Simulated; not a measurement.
Theory: DFT PBE, scalar-relativistic, plane waves, PAW. Settings: cutoff 420 eV, Γ-centred meshes spaced at most about 0.3 Å⁻¹, and about 0.25 Å⁻¹ or finer for metals (2π included), Gaussian smearing. No spin polarisation in the final relaxations.

These are static total energies at zero pressure. All come from trial cells, and lower structures may exist.

Question: These unrelaxed guesses for GaB2Sb3 are each relaxed within their symmetry. Order them by the energy at which they end, lowest first.
1.

```
CELL_PARAMETERS angstrom
3.88379 0.00000 0.00000
-1.94189 3.36346 0.00000
0.00000 0.00000 9.51330
ATOMIC_POSITIONS crystal
Ga 0.33333 0.66667 0.66667
B 0.00000 0.00000 0.00000
B 0.66667 0.33333 0.33333
Sb 0.00000 0.00000 0.75000
Sb 0.33333 0.66667 0.41667
Sb 0.66667 0.33333 0.08333
```

2.

```
CELL_PARAMETERS angstrom
-1.94189 1.94189 8.23876
1.94189 -1.94189 8.23876
1.94189 1.94189 -8.23876
ATOMIC_POSITIONS crystal
Ga 0.50000 0.50000 0.00000
B 0.83333 0.83333 0.00000
B 0.16667 0.16667 0.00000
Sb 0.25000 0.75000 0.50000
Sb 0.58333 0.08333 0.50000
Sb 0.91667 0.41667 0.50000
```

3.

```
CELL_PARAMETERS angstrom
5.80448 -3.35122 0.00000
5.80448 3.35122 0.00000
0.00000 0.00000 6.38861
ATOMIC_POSITIONS crystal
Ga 0.33333 0.66667 0.00068
Ga 0.66667 0.33333 0.50068
B 0.66667 0.00000 0.00068
B 0.00000 0.33333 0.00068
B 0.00000 0.66667 0.50068
B 0.33333 0.00000 0.50068
Sb 0.33333 0.66667 0.37422
Sb 0.66667 0.00000 0.37422
Sb 0.00000 0.33333 0.37422
Sb 0.00000 0.66667 0.87422
Sb 0.33333 0.00000 0.87422
Sb 0.66667 0.33333 0.87422
```

Answer: 3 (ends in Cmc2_1, 0 meV/atom), 2 (ends in I-4m2, 53 meV/atom), 1 (ends in P3m1, 81 meV/atom). Even the lowest end lies +0.26 eV/atom against the elements.

These runs have no spin–orbit coupling, which can matter for Sb. Cells relaxed within their symmetry can be saddle points. Some types were kept out of the candidates beforehand, so the set may lack a known form.

Run times: 3 of the runs behind this (PBE cell relaxation; inputs of 6 to 12 atoms) needed 2.1 to 5.2 min of wall time each, on one thread of Intel Xeon Platinum 8488C (Sapphire Rapids). Launch command: `dft run input.yaml --threads 1 --pin off --max-ram 2560MiB --backend cpu --events-out ev --progress --plain --runs-dir out`. The hosts were shared with other jobs. The program was a development build.
